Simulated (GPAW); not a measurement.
Crystal: DyN.

```
Dy N
1.0
     2.96240    0.00000    0.00000
     0.00000    2.96240    0.00000
     0.00000    0.00000    2.96240
Dy N
1 1
Direct
  0.00000 0.00000 0.00000
  0.50000 0.50000 0.50000
```

The cell comes from a database or a generator and needn't be the stable form of this composition.

Program: GPAW 26.7.0. Alike in all runs: task single point from a typed occupation; potentials or basis GPAW PAW data sets (gpaw-data 1.2.1), pw; cell as given; k mesh 6 × 6 × 6; cutoff (eV) 600; smearing gaussian 0.05 eV.

Problem. Order these runs on this cell by their pressure, lowest first.
A. level PBE+U; spin collinear, ferromagnetic start; U Dy f U = 4 eV; fixed moment (μB) 5.0
B. level r2SCAN+U; spin off; U Dy f U = 8 eV
C. level PBE+U; spin collinear, ferromagnetic start; U Dy f U = 9 eV

Solution. B (0.5 GPa), A (3.1 GPa), C (9.1 GPa).

Caveats: the cutoff is short for stress and forces, so pressures can be off by a GPa or more; one-centre terms of the f shell are cut off; the magnetic or orbital state may not be the lowest (some runs); the total moment is fixed, so each spin has its own Fermi level (some runs); the PAW data sets were made with another functional, which shifts forces and pressure a little (some runs); U without spin polarisation on a metal has little footing (some runs).

Run times: 3 timed runs behind this (inputs of 2 atoms) needed 74 s to 2.3 min of wall time each, on one thread of Intel Xeon at 2.5 GHz (Skylake/Cascade Lake). The hosts were shared with other jobs, which can slow a run.
